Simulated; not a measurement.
Theory: DFT PBE, scalar-relativistic, plane waves, PAW. All cells share a 420 eV cutoff and Γ-centred k meshes spaced about 0.3 Å⁻¹ or finer (0.25 for metals, 2π included). No spin polarisation.

Relaxed structures of Ca₂Al₃O₃, with energies over the first row. Coordination counts O atoms around Al and Ca (those within 1.25 times the shortest such distance or 1.15 times the sum of covalent radii, 1.27 where that leaves under three; a plus sign parts nearer from farther groups; the shortest distance is added where it exceeds 1.18 times the sum of covalent radii; a slash parts the counts of unlike sites).

```
#    form                                   sites  V (Å³/atom)                                  coordination  ΔE (meV/atom)
1  P4/nmm      Ca 2c, 2c; Al 2a, 2c, 2c; O 2c, 4f         15.0  Ca 4/1+8, Al 4 from 3.9 Å/5/2+8+8 from 5.4 Å              0
2      P1  Ca 1a, 1a; Al 1a, 1a, 1a; O 1a, 1a, 1a         18.5                                Ca 3, Al 1/2/3            283
```

A further structure, relaxed alike:

```
Ca Al O
1.0
     3.16009    0.00000    0.00000
    -1.58004    2.73672    0.00000
     0.00000    0.00000   12.81696
Ca Al O
2 3 3
Cartesian
  0.0000 1.8245 1.4325
  1.5800 0.9122 11.3844
  0.0000 1.8245 4.3473
  1.5800 0.9122 8.4696
  0.0000 0.0000 6.4085
  1.5800 0.9122 3.0296
  0.0000 1.8245 9.7874
  0.0000 0.0000 0.0000
```

Question: Place it among the others.

Answer: It is the highest, 397 meV/atom above row 1, with space group P-3m1 (No. 164) and 13.9 Å³/atom. Counting O atoms around Al and Ca, this cell has Ca 6, Al 3 from 2.3 Å/6 from 3.8 Å and row 1 has Ca 4/1+8, Al 4 from 3.9 Å/5/2+8+8 from 5.4 Å. Ca has 6 O at 2.32–2.42 Å and 1 Al at 2.91 Å; Al on a site of symmetry 3m is surrounded by 3 O at 2.25 Å, 3 Al at 2.75 Å and 1 Ca at 2.91 Å; Al on a site of symmetry -3m has 6 Al at 2.75 Å and 6 Al at 3.16 Å; O on a site of symmetry 3m is surrounded by 3 Al at 2.25 Å and 3 Ca at 2.42 Å; 1 more site not described.

In P1, P-3m1 an odd number of electrons in the primitive cell allows no gap without spin; a larger cell or a magnetic state could open one. Trial moments fell under 0.15 μB along the way in P4/nmm, P1 and P-3m1; another start might hold them. With atoms moved at random, row 1 came back. Row 2 and the further cell had no clear such test and can be saddle points.

Wall times, where recorded: PBE single point (6 runs, 8 to 16 atoms), 13 to 85 s each on one thread; PBE cell relaxation (3 runs, 8 to 16 atoms), 1.9 to 11 min each on one thread; PBE phonon run, 8.5 min on 3 threads. They ran on Arm Neoverse V1. Launch command of the longest: `dft run input.yaml --threads 1 --pin off --max-ram 2560MiB --backend cpu --events-out ev --progress --plain --runs-dir out`. The times give a sense of scale, and aren't a controlled comparison. The hosts were shared with other jobs. The program was a development build.
